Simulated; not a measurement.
## An added Sn started as a split pair with a P atom in chalcopyrite ZnSnP2, 65 atoms, charge +1

All numbers come from an electronic-structure code (PAW, plane waves, no spin–orbit coupling) at the single k point (¼, ¼, ¼) without its symmetry partners. The atoms were relaxed with PBEsol in a fixed cell; other functionals are single points on those atoms unless said otherwise. The valence top and gap of the host come from its small cell on a dense mesh, with the band extrema sought between the mesh points, lined up by the mean potential, PBEsol gap 0.80 eV, r²SCAN gap 1.29 eV. The charge correction uses an assumed dielectric constant of 10.

Cell: a = 11.244 Å, b = 11.244 Å, c = 11.281 Å, α = 90.00°, β = 90.00°, γ = 90.00°.

Nearest atoms after relaxation, from the placed atom (for vacancies from the middle of the vacant sites): P at 2.50 Å, Zn at 2.61 Å, Zn at 2.69 Å, P at 2.96 Å, P at 3.11 Å, P at 3.11 Å, P at 3.15 Å, Sn at 3.18 Å.

Chemical potentials μ are those of reference phases of the elements at zero temperature by the same functional (the usual solids, diamond for C, grey Sn, and the molecules H2, N2, O2, F2, Cl2, Br2 and S8).

| functional | E(defect) − E(host) − Σ nμ + q·E_VBM (eV) | monopole (eV) | alignment (eV) | formation energy at E_F = VBM (eV) | moment (μB) | wall time, shared host |
| --- | --- | --- | --- | --- | --- | --- |
| PBEsol | 3.00 | 0.18 | 0.13 | 3.31 | 1.0 | 41 s on NVIDIA H100 (relaxation) |
| r²SCAN | 3.81 | 0.18 | 0.13 | 4.12 | 1.0 | 22 s on NVIDIA H100 |

r²SCAN one-electron levels near the gap (the ten most localised at most), from the host's valence top, not corrected for the charge's images:

```
level (eV)  spin  filling  atoms sharing it  element of the atom with most weight
     -0.22    up     1.00              33.1                                spread
     -0.18  down     1.00              46.5                                spread
     -0.16    up     1.00              50.0                                spread
     -0.15  down     1.00              50.6                                spread
     -0.05    up     1.00              33.6                                spread
      0.01  down     1.00              21.5                                spread
      0.97    up     1.00              13.5                                    Sn
      1.37  down     0.00              17.4                                    Sn
      1.53    up     0.00              24.0                                spread
```

The charge may sit partly in a band of the host, at the cell's one k point and not at the band edge; then the formation energy is too high and the charge correction doesn't apply as it stands.

All elements are taken at their own reference at once; growth conditions shift these energies, within the limits that competing phases set.

One k point and a cell of this size can leave errors of several tenths of an eV in such numbers.
